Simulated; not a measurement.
**WSeTe: the cell at several levels of theory**

An exercise on one series of results from a longer session: the logs are not shown, and one member is left open.

Code: an electronic-structure code. PAW datasets, plane waves, zero pressure. All values are calculated for a non-magnetic cell, which may be hypothetical.

### Starting point

The sheet's in-plane cell has a = 4.391 Å, b = 4.391 Å (γ = 120.0°), and its outermost atoms lie 3.57 Å apart along the normal. Around W lie 3 Se at 3.10 Å and 3 Te at 3.10 Å; around Se lie 3 W at 3.10 Å; around Te lie 3 W at 3.10 Å.

Coordinates:

```xyz
3
Lattice="4.3907 0.0000 0.0000 -2.1953 3.8024 0.0000 0.0000 0.0000 18.0000" Properties=species:S:1:pos:R:3 pbc="T T F"
W     0.0000    0.0000    9.0000
Se    0.0000    2.5350   10.7841
Te    2.1953    1.2675    7.2159
```
The sheet repeats along a and b alone.

Set-up of the first run:

Contents of input.yaml:

```yaml
crystal:
  lattice:
    - [4.39068615, 0.0, 0.0]
    - [-2.195343075, 3.8024457459, 0.0]
    - [0.0, 0.0, 18.0]
  atoms:
    - { symbol: W, position: [0.0, 0.0, 0.5] }
    - { symbol: Se, position: [0.3333333333, 0.6666666667, 0.5991168196] }
    - { symbol: Te, position: [0.6666666667, 0.3333333333, 0.4008831804] }
  periodic: [true, true, false]
kpoints:
  mp_grid: { grid: [6, 6, 1] }
hamiltonian:
  xc: pbe
scf:
  occupations: { method: fermi_dirac, width: 0.02 }
relax:
  f_tol: 0.005
  cell: {}
```

Among the steps run: Relaxing with PBE; Relaxing with r2SCAN; PBEsol: cell and atoms; Relaxation with LDA; Relaxing with HSE06.

One of the session's tables, all rows but one given; the rest of the session is left out.

| level | a (Å) | area (Å²/atom) |
| --- | --- | --- |
| PBE | 3.385 | 3.308 |
| r2SCAN | 3.412 | 3.361 |
| PBEsol | 3.326 | 3.194 |
| LDA | ? | ? |
| HSE06 | 3.348 | 3.235 |

**Question.** Estimate the row for LDA.

As computed: a (Å): 3.303; area (Å²/atom): 3.149. In the column «a (Å)» it is the lowest.

What this shows: The first relaxation changed the area by -40.6 % from the start. LDA gives the smallest cell and r2SCAN the largest; they differ by 6.8 % in area, a mean of 3.3 % in length. LDA's area lies 4.8 % below PBE's. The meshes differ: PBE 6×6×1, r2SCAN 12×12×1, PBEsol 12×12×1, LDA 12×12×1, HSE06 6×6×1.

Limits of these values: Warnings in the runs' records: band table not solved further, slab cell height set, xc potential rough in thin density.

Wall time of the runs with 3 atoms in the input: PBEsol relaxation, 7.2 s; r2SCAN relaxation, 10 s; LDA relaxation, 13 s; PBE relaxation, 19 s; HSE06 relaxation, 3.3 min. They ran on one NVIDIA H100 GPU, with 2 threads of AMD EPYC 7R13 (Zen 3). Each time covers all that its run computed. The hosts were shared, and the program was a development build.
